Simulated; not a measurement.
Bands of YbN

```xyz
2
Lattice="0.0000 2.4005 2.4005 2.4005 0.0000 2.4005 2.4005 2.4005 0.0000" Properties=species:S:1:pos:R:3 pbc="T T T"
Yb    0.0000    0.0000    0.0000
N     2.4005    2.4005    2.4005
```

Atoms are numbered in the order listed.

The structure comes from a relaxation in the same program, started in the rocksalt type, and has space group Fm-3m. Whether it is a known phase or the ground state wasn't checked.

Where the f shell is localised, expect the real compound to differ from this run without U.

Spin–orbit coupling is left out, though it moves levels of the heavy atoms by tenths of an eV or more.

Computed with DFT, PBE, all-electron LAPW, scalar-relativistic.

Settings: a Γ-centred 14×14×14 k mesh, Fermi–Dirac smearing of 0.08 eV, basis error target 0.25 meV/atom, no spin polarisation.

Points in fractions of the reciprocal vectors of this cell: Γ (0, 0, 0), X (0.5, 0, 0.5), U (0.625, 0.25, 0.625), K (0.375, 0.375, 0.75), L (0.5, 0.5, 0.5), W (0.5, 0.25, 0.75). The path joins them by straight lines in the order Γ–X–U–K–Γ–L–W–X; legs that retrace an earlier one aren't tabulated. Energies are in eV from the Fermi level.

**Question.** Metal or insulator at this level of theory?

**Answer.** No gap opens: metallic or semimetallic.

**Question.** Tabulate bands 20 to 26, counted from the lowest band of the run, along the path.

**Answer.** 
```tsv
k (1/Å)	point	band 20	band 21	band 22	band 23	band 24	band 25	band 26
0.00	Γ	-0.42	-0.42	0.93	0.93	0.93	3.97	4.17
0.19		-0.43	-0.43	0.47	0.81	0.81	3.91	4.34
0.37		-0.45	-0.45	-0.07	0.61	0.61	3.28	4.91
0.56		-0.48	-0.47	-0.33	0.46	0.46	2.55	5.54
0.75		-0.50	-0.50	-0.45	0.39	0.39	1.87	6.28
0.93		-0.51	-0.51	-0.48	0.39	0.39	1.32	7.12
1.12		-0.51	-0.51	-0.43	0.42	0.42	0.96	7.93
1.31	X	-0.51	-0.51	-0.41	0.43	0.43	0.83	8.32
1.37		-0.51	-0.51	-0.41	0.30	0.41	0.99	8.37
1.44		-0.51	-0.51	-0.41	0.09	0.36	1.28	8.49
1.51		-0.51	-0.51	-0.41	-0.09	0.27	1.61	8.68
1.57		-0.51	-0.51	-0.41	-0.24	0.17	1.98	8.59
1.64		-0.51	-0.51	-0.41	-0.35	0.06	2.38	8.20
1.71		-0.52	-0.51	-0.42	-0.41	-0.04	2.82	7.81
1.77	U	-0.52	-0.51	-0.47	-0.41	-0.13	3.30	7.45
1.89		-0.52	-0.51	-0.48	-0.40	-0.19	3.65	7.00
2.00		-0.53	-0.51	-0.48	-0.40	-0.25	4.17	6.28
2.11		-0.53	-0.52	-0.48	-0.40	-0.28	4.80	5.53
2.23		-0.53	-0.52	-0.48	-0.40	-0.28	4.80	5.53
2.34		-0.53	-0.51	-0.48	-0.40	-0.25	4.17	6.28
2.46		-0.52	-0.51	-0.48	-0.40	-0.19	3.65	7.00
2.57	K	-0.52	-0.51	-0.47	-0.41	-0.13	3.30	7.45
2.77		-0.54	-0.51	-0.48	-0.39	-0.31	4.90	6.44
2.97		-0.53	-0.50	-0.45	-0.37	-0.35	5.61	6.39
3.17		-0.51	-0.46	-0.39	-0.34	-0.21	4.96	6.04
3.37		-0.48	-0.44	-0.27	-0.18	0.07	4.50	5.26
3.56		-0.45	-0.43	0.00	0.17	0.44	4.24	4.67
3.76		-0.43	-0.42	0.52	0.66	0.79	4.16	4.29
3.96	Γ	-0.42	-0.42	0.93	0.93	0.93	3.97	4.17
4.12		-0.43	-0.42	0.65	0.77	0.77	4.14	4.31
4.28		-0.45	-0.42	0.18	0.42	0.42	4.23	4.72
4.45		-0.48	-0.42	-0.15	0.05	0.05	4.44	5.34
4.61		-0.51	-0.42	-0.32	-0.23	-0.23	4.84	6.11
4.77		-0.54	-0.41	-0.39	-0.39	-0.39	5.42	6.92
4.93		-0.56	-0.47	-0.47	-0.41	-0.41	6.13	7.60
5.09	L	-0.57	-0.49	-0.49	-0.41	-0.41	6.60	7.47
5.23		-0.57	-0.49	-0.49	-0.41	-0.41	6.54	6.92
5.36		-0.57	-0.49	-0.49	-0.41	-0.40	6.29	6.34
5.49		-0.56	-0.50	-0.48	-0.40	-0.37	5.78	6.00
5.62		-0.55	-0.51	-0.48	-0.40	-0.33	5.40	5.61
5.76		-0.54	-0.52	-0.48	-0.40	-0.29	5.15	5.27
5.89		-0.52	-0.52	-0.48	-0.40	-0.28	5.02	5.06
6.02	W	-0.51	-0.51	-0.49	-0.41	-0.28	4.98	4.98
6.11		-0.53	-0.49	-0.48	-0.41	-0.26	4.21	5.78
6.21		-0.52	-0.50	-0.42	-0.41	-0.21	3.47	6.59
6.30		-0.52	-0.50	-0.41	-0.33	-0.11	2.78	7.39
6.39		-0.52	-0.51	-0.41	-0.20	0.03	2.15	8.17
6.49		-0.51	-0.51	-0.41	-0.01	0.21	1.59	8.47
6.58		-0.51	-0.51	-0.41	0.24	0.37	1.11	8.39
6.67	X	-0.51	-0.51	-0.41	0.43	0.43	0.83	8.32
```

Time and hardware: the run behind this (2 atoms in its input) needed 56 s of wall time on one thread of Arm Neoverse V2, with a peak memory of 0.62 GiB. Command: `dft run input.yaml --threads 1 --pin off --max-ram 2048MiB --backend cpu --events-out ev --progress --plain --runs-dir out`. The host was shared with other jobs. The program was a development build.
